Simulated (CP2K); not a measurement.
# PBE/SZV on WSe2: a test of settings

Aim: start from a run with usual settings and see what each changed setting does to the results.

Method: PBE/SZV, atoms fixed, no spin polarisation, in CP2K 2026.2.

2 further runs of the same task are left out: 2 that didn't finish.

## (1) The system as given

It takes space group R-3m (No. 166, trigonal). The conventional cell has a = 3.287 Å, b = 3.287 Å, c = 19.492 Å, α = 90.00°, β = 90.00°, γ = 120.00°. W (site symmetry -3m) is surrounded by 6 Se at 2.55 Å. Se (site symmetry 3m) has 3 W at 2.55 Å as nearest neighbours.

Structure file:

```cif
data_structure
_symmetry_space_group_name_H-M 'P 1'
_symmetry_Int_Tables_number 1
_cell_length_a 6.7687
_cell_length_b 6.7687
_cell_length_c 6.7687
_cell_angle_alpha 28.101
_cell_angle_beta 28.101
_cell_angle_gamma 28.101
_cell_volume 60.78
loop_
_atom_site_label
_atom_site_type_symbol
_atom_site_fract_x
_atom_site_fract_y
_atom_site_fract_z
_atom_site_occupancy
W1 W 0.00000 0.00000 0.00000 1
Se1 Se 0.24626 0.24626 0.24626 1
Se2 Se 0.75374 0.75374 0.75374 1
```

The structure type (CdCl2 (3R octahedral) bulk) is imposed and need not be the compound's stable one.

## (2) The reference run

A small atomic basis brings errors of its own in gap and pressure, and the grid adds noise to the pressure.

The input, run.inp:

```
&GLOBAL
 PROJECT run
 RUN_TYPE ENERGY_FORCE
 PRINT_LEVEL LOW
&END GLOBAL
&FORCE_EVAL
 METHOD QS
 STRESS_TENSOR ANALYTICAL
 &DFT
  BASIS_SET_FILE_NAME BASIS_MOLOPT
  POTENTIAL_FILE_NAME GTH_POTENTIALS
  &QS
   EXTRAPOLATION USE_GUESS
  &END QS
  &MGRID
   CUTOFF 350
   REL_CUTOFF 50
  &END MGRID
  &XC
   &XC_FUNCTIONAL PBE
   &END XC_FUNCTIONAL
  &END XC
  &KPOINTS
   SCHEME MONKHORST-PACK 5 5 5
   SYMMETRY F
   FULL_GRID F
  &END KPOINTS
  &SCF
   ADDED_MOS 9
   EPS_SCF 1e-6
   MAX_SCF 80
   &DIAGONALIZATION
   &END DIAGONALIZATION
   &MIXING
    METHOD BROYDEN_MIXING
    ALPHA 0.3
   &END MIXING
   &SMEAR
    METHOD FERMI_DIRAC
    ELECTRONIC_TEMPERATURE [K] 232
   &END SMEAR
   &PRINT
    &ITERATION_INFO
    &END ITERATION_INFO
   &END PRINT
  &END SCF
  &PRINT
   &BAND_STRUCTURE
    FILE_NAME bands.bs
    ADDED_MOS 6
    &KPOINT_SET
     UNITS B_VECTOR
     SPECIAL_POINT 0.00000000 0.00000000 0.00000000
     NPOINTS 0
    &END KPOINT_SET
    &KPOINT_SET
     UNITS B_VECTOR
     SPECIAL_POINT 0.50000000 0.50000000 0.50000000
     NPOINTS 0
    &END KPOINT_SET
    &KPOINT_SET
     UNITS B_VECTOR
     SPECIAL_POINT 0.81911791 0.18088209 0.50000000
     NPOINTS 0
    &END KPOINT_SET
    &KPOINT_SET
     UNITS B_VECTOR
     SPECIAL_POINT 0.50000000 -0.18088209 0.18088209
     NPOINTS 0
    &END KPOINT_SET
    &KPOINT_SET
     UNITS B_VECTOR
     SPECIAL_POINT 0.50000000 0.00000000 0.00000000
     NPOINTS 0
    &END KPOINT_SET
    &KPOINT_SET
     UNITS B_VECTOR
     SPECIAL_POINT 0.34044105 -0.34044105 0.00000000
     NPOINTS 0
    &END KPOINT_SET
    &KPOINT_SET
     UNITS B_VECTOR
     SPECIAL_POINT 0.65955895 0.00000000 0.34044105
     NPOINTS 0
    &END KPOINT_SET
    &KPOINT_SET
     UNITS B_VECTOR
     SPECIAL_POINT 0.50000000 0.00000000 0.50000000
     NPOINTS 0
    &END KPOINT_SET
    &KPOINT_SET
     UNITS B_VECTOR
     SPECIAL_POINT 0.50000000 -0.14470568 0.14470568
     NPOINTS 0
    &END KPOINT_SET
    &KPOINT_SET
     UNITS B_VECTOR
     SPECIAL_POINT 0.69147074 0.30852926 0.50000000
     NPOINTS 0
    &END KPOINT_SET
   &END BAND_STRUCTURE
  &END PRINT
 &END DFT
 &SUBSYS
  &CELL
   A 6.76868235 0.00000000 0.00000000
   B 5.97076162 3.18827013 0.00000000
   C 5.97076162 1.49428821 2.81641069
  &END CELL
  &COORD
   SCALED
   W 0.00000000 0.00000000 0.00000000
   Se 0.24625633 0.24625633 0.24625633
   Se 0.75374367 0.75374367 0.75374367
  &END COORD
  &KIND W
   BASIS_SET SZV-MOLOPT-SR-GTH
   POTENTIAL GTH-PBE
  &END KIND
  &KIND Se
   BASIS_SET SZV-MOLOPT-SR-GTH
   POTENTIAL GTH-PBE
  &END KIND
 &END SUBSYS
 &PRINT
  &STRESS_TENSOR
  &END STRESS_TENSOR
  &FORCES
  &END FORCES
 &END PRINT
&END FORCE_EVAL
```

Command:

```
$ cp2k.psmp -i run.inp
```

Output, shortened:

```text
[...]
 CP2K| version string:                                       CP2K version 2026.2
[...]
                             - Atoms:                                          3
[...]
                             - Spherical basis functions:                     18
[...]
 Number of electrons:                                                         26
[...]
     1 NoMix/Diag. 0.30E+00    0.5     1.55057304       -87.5033504670 -8.75E+01
[...]
    13 Broy./Diag. 0.30E+00    0.8     0.00000065       -86.9733236754  5.05E-06
  *** SCF run converged in    13 steps ***
[...]
  Overlap energy of the core charge distribution:               0.00000000979533
  Self energy of the core charge distribution:               -142.21510853262618
  Core Hamiltonian energy:                                     32.45685241322698
  Hartree energy:                                              34.87630760378875
  Exchange-correlation energy:                                -12.09136643126038
  Electronic entropic energy:                                  -0.00000873843796
  Fermi energy:                                                 0.32806822819865
  Total energy:                                               -86.97332367541479
  Total energy (extrapolated to T->0):                        -86.97331930619580
[...]
 ENERGY| Total FORCE_EVAL ( QS ) energy [hartree]            -86.973323802618808
 FORCES| Atomic forces [hartree/bohr]
 FORCES|   Atom     x               y               z               |f|
 FORCES|      1 -2.23922402E-07 -1.49864363E-08  2.03425477E-08   2.25343415E-07
 FORCES|      2 -2.52482020E-02 -6.31883916E-03 -3.80059904E-03   2.63029273E-02
 FORCES|      3  2.52484259E-02  6.31885415E-03  3.80057870E-03   2.63031429E-02
 FORCES| Sum     6.84972912E-12  1.86021597E-12  9.85499009E-13
 FORCES| Total atomic force                                       7.16591939E-12
 STRESS| Analytical stress tensor [bar]
 STRESS|                        x                   y                   z
 STRESS|      x        1.52526843300E+05   3.09487760574E+03   1.86185962095E+03
 STRESS|      y        3.09487760574E+03   1.40935336002E+05   4.65933868354E+02
 STRESS|      z        1.86185962095E+03   4.65933868354E+02   1.40438329994E+05
 STRESS| 1/3 Trace                                             1.44633503099E+05
 STRESS| Determinant                                           3.01706013956E+15
[...]
```

Run time: 11 s. Hardware: 2 threads of Arm Neoverse V2, shared host; peak memory 0.42 GiB.

No gap; pressure 14.5 GPa.

## (3) Change: ALPHA = 0.05

run.inp, as its differences from that of step 2:

```diff
@@ -35,3 +35,3 @@
     METHOD BROYDEN_MIXING
-    ALPHA 0.3
+    ALPHA 0.05
    &END MIXING
```

Command:

```
$ cp2k.psmp -i run.inp
```

Output, shortened:

```text
[...]
 CP2K| version string:                                       CP2K version 2026.2
[...]
                             - Atoms:                                          3
[...]
                             - Spherical basis functions:                     18
[...]
 Number of electrons:                                                         26
[...]
     1 NoMix/Diag. 0.50E-01    0.5     1.55057304       -87.5033504670 -8.75E+01
[...]
    21 Broy./Diag. 0.50E-01    0.8     0.00000042       -86.9733175859 -1.29E-05
  *** SCF run converged in    21 steps ***
[...]
  Overlap energy of the core charge distribution:               0.00000000979533
  Self energy of the core charge distribution:               -142.21510853262618
  Core Hamiltonian energy:                                     32.45685104854890
  Hartree energy:                                              34.87631374037302
  Exchange-correlation energy:                                -12.09136511356980
  Electronic entropic energy:                                  -0.00000873840176
  Fermi energy:                                                 0.32806809129719
  Total energy:                                               -86.97331758592026
  Total energy (extrapolated to T->0):                        -86.97331321671938
[...]
 ENERGY| Total FORCE_EVAL ( QS ) energy [hartree]            -86.973323802614686
 FORCES| Atomic forces [hartree/bohr]
 FORCES|   Atom     x               y               z               |f|
 FORCES|      1 -2.23909231E-07 -1.49829978E-08  2.03445835E-08   2.25330282E-07
 FORCES|      2 -2.52481665E-02 -6.31883029E-03 -3.80059370E-03   2.63028904E-02
 FORCES|      3  2.52483904E-02  6.31884527E-03  3.80057336E-03   2.63031060E-02
 FORCES| Sum     5.54676444E-12  1.66212096E-12  8.38039707E-13
 FORCES| Total atomic force                                       5.85077365E-12
 STRESS| Analytical stress tensor [bar]
 STRESS|                        x                   y                   z
 STRESS|      x        1.52526598788E+05   3.09485298937E+03   1.86184481557E+03
 STRESS|      y        3.09485298937E+03   1.40935183683E+05   4.65930162989E+02
 STRESS|      z        1.86184481557E+03   4.65930162989E+02   1.40438181609E+05
 STRESS| 1/3 Trace                                             1.44633321360E+05
 STRESS| Determinant                                           3.01704887905E+15
[...]
```

Run time: 17 s. Hardware: 2 threads of Arm Neoverse V2, shared host; peak memory 0.42 GiB.

Neither run has a gap; the energy moves by 0.0 meV/atom.

## (4) Change: EPS_SCF = 1e-9

run.inp, as its differences from that of step 3:

```diff
@@ -29,3 +29,3 @@
    ADDED_MOS 9
-   EPS_SCF 1e-6
+   EPS_SCF 1e-9
    MAX_SCF 80
@@ -35,3 +35,3 @@
     METHOD BROYDEN_MIXING
-    ALPHA 0.05
+    ALPHA 0.3
    &END MIXING
```

Command:

```
$ cp2k.psmp -i run.inp
```

Output, shortened:

```text
[...]
 CP2K| version string:                                       CP2K version 2026.2
[...]
                             - Atoms:                                          3
[...]
                             - Spherical basis functions:                     18
[...]
 Number of electrons:                                                         26
[...]
     1 NoMix/Diag. 0.30E+00    0.5     1.55057304       -87.5033504670 -8.75E+01
[...]
    20 Broy./Diag. 0.30E+00    0.8     3.5967E-10       -86.9733238030 -4.16E-09
  *** SCF run converged in    20 steps ***
[...]
  Overlap energy of the core charge distribution:               0.00000000979533
  Self energy of the core charge distribution:               -142.21510853262618
  Core Hamiltonian energy:                                     32.45685181755787
  Hartree energy:                                              34.87630822360964
  Exchange-correlation energy:                                -12.09136658294385
  Electronic entropic energy:                                  -0.00000873842130
  Fermi energy:                                                 0.32806823517163
  Total energy:                                               -86.97332380302852
  Total energy (extrapolated to T->0):                        -86.97331943381788
[...]
 ENERGY| Total FORCE_EVAL ( QS ) energy [hartree]            -86.973323802616250
 FORCES| Atomic forces [hartree/bohr]
 FORCES|   Atom     x               y               z               |f|
 FORCES|      1 -2.23943034E-07 -1.49918021E-08  2.03394902E-08   2.25363998E-07
 FORCES|      2 -2.52481922E-02 -6.31883672E-03 -3.80059757E-03   2.63029171E-02
 FORCES|      3  2.52484162E-02  6.31885171E-03  3.80057723E-03   2.63031328E-02
 FORCES| Sum     6.64166291E-12  1.66234648E-12  1.01565067E-12
 FORCES| Total atomic force                                       6.92146143E-12
 STRESS| Analytical stress tensor [bar]
 STRESS|                        x                   y                   z
 STRESS|      x        1.52526818064E+05   3.09487615453E+03   1.86185874780E+03
 STRESS|      y        3.09487615453E+03   1.40935316195E+05   4.65933649766E+02
 STRESS|      z        1.86185874780E+03   4.65933649766E+02   1.40438310420E+05
 STRESS| 1/3 Trace                                             1.44633481560E+05
 STRESS| Determinant                                           3.01705879702E+15
[...]
```

Wall time 17 s (2 threads of Arm Neoverse V2, shared host); peak memory 0.42 GiB.

Neither run has a gap; the energy moves by 0.0 meV/atom.

## (5) Change: CUTOFF = 200

run.inp, as its differences from that of step 4:

```diff
@@ -15,3 +15,3 @@
   &MGRID
-   CUTOFF 350
+   CUTOFF 200
    REL_CUTOFF 50
@@ -29,3 +29,3 @@
    ADDED_MOS 9
-   EPS_SCF 1e-9
+   EPS_SCF 1e-6
    MAX_SCF 80
```

Command:

```
$ cp2k.psmp -i run.inp
```

Output, shortened:

```text
[...]
 CP2K| version string:                                       CP2K version 2026.2
[...]
                             - Atoms:                                          3
[...]
                             - Spherical basis functions:                     18
[...]
 Number of electrons:                                                         26
[...]
     1 NoMix/Diag. 0.30E+00    0.4     1.55058071       -87.5033573323 -8.75E+01
[...]
    13 Broy./Diag. 0.30E+00    0.7     0.00000065       -86.9733347385  5.05E-06
  *** SCF run converged in    13 steps ***
[...]
  Overlap energy of the core charge distribution:               0.00000000979533
  Self energy of the core charge distribution:               -142.21510853262618
  Core Hamiltonian energy:                                     32.45685068828908
  Hartree energy:                                              34.87630975147825
  Exchange-correlation energy:                                -12.09137791750799
  Electronic entropic energy:                                  -0.00000873801068
  Fermi energy:                                                 0.32806820781875
  Total energy:                                               -86.97333473848350
  Total energy (extrapolated to T->0):                        -86.97333036947816
[...]
 ENERGY| Total FORCE_EVAL ( QS ) energy [hartree]            -86.973334866241785
 FORCES| Atomic forces [hartree/bohr]
 FORCES|   Atom     x               y               z               |f|
 FORCES|      1 -2.23988193E-07 -1.50034030E-08  2.03322455E-08   2.25408990E-07
 FORCES|      2 -2.52579186E-02 -6.32127090E-03 -3.80206165E-03   2.63130498E-02
 FORCES|      3  2.52581425E-02  6.32128589E-03  3.80204131E-03   2.63132654E-02
 FORCES| Sum    -6.40345658E-11 -1.55362849E-11 -9.50910357E-12
 FORCES| Total atomic force                                       6.65749564E-11
 STRESS| Analytical stress tensor [bar]
 STRESS|                        x                   y                   z
 STRESS|      x        1.52583502795E+05   3.10708326264E+03   1.86920093718E+03
 STRESS|      y        3.10708326264E+03   1.40946279734E+05   4.67771160253E+02
 STRESS|      z        1.86920093718E+03   4.67771160253E+02   1.40447324123E+05
 STRESS| 1/3 Trace                                             1.44659035551E+05
 STRESS| Determinant                                           3.01859469553E+15
[...]
```

Run time: 10 s. Hardware: 2 threads of Arm Neoverse V2, shared host; peak memory 0.26 GiB.

Neither run has a gap; the energy moves by -0.1 meV/atom.

(Continued in part 2 of 2.)
